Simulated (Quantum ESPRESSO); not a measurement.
Runs of Quantum ESPRESSO 7.5 on TiTe. It takes space group F-43m (No. 216, cubic). The conventional cell has a = 6.621 Å, b = 6.621 Å, c = 6.621 Å, α = 90.00°, β = 90.00°, γ = 90.00°. Ti (site symmetry -43m) is surrounded by 4 Te at 2.87 Å. Te (site symmetry -43m) has 4 Ti at 2.87 Å as nearest neighbours. The cell comes from a database or a generator and needn't be the stable form of this composition.

```csv
spin,U,magnetic state asked for,iterations with occupations held,other keys,gap on the mesh (eV),moment (μB)
"collinear, ferromagnetic start",Ti d U = 7 eV,free,5,-,(a),2.00
"collinear, ferromagnetic start",Ti d U = 8 eV,free,5,-,0.49,2.00
"collinear, ferromagnetic start",Ti d U = 1 eV,free,12,-,none,2.00
off,Ti d U = 1 eV,nm,-,verbose = yes,none,-
```

Alike in all rows: task single point; level PBE+U; potentials or basis GBRV 1.5 PBE; cell as given; k mesh 2 × 2 × 2; cutoff (eV) 612; smearing gaussian 0.05 eV; the mesh is coarse, so values aren't converged.

Q: Fill in the values left out.

A: (a) 0.22.

Caveats: all runs use coarse meshes; the U is typed as a test and isn't derived for this compound; spin-orbit coupling is left out, which moves the levels of the heavy elements (some runs); U without spin polarisation on a metal has little footing (some runs).

A k mesh can miss the band edges, and the runs leave out spin-orbit coupling on Te.

A gap of «none» marks a metal or a gap under the smearing width.

Run times: 4 timed runs behind this (PBE+U single point; inputs of 2 atoms) took 29 s to 2.2 min of wall time each, on one thread of Arm Neoverse V2. The hosts were shared, so the times are rough.
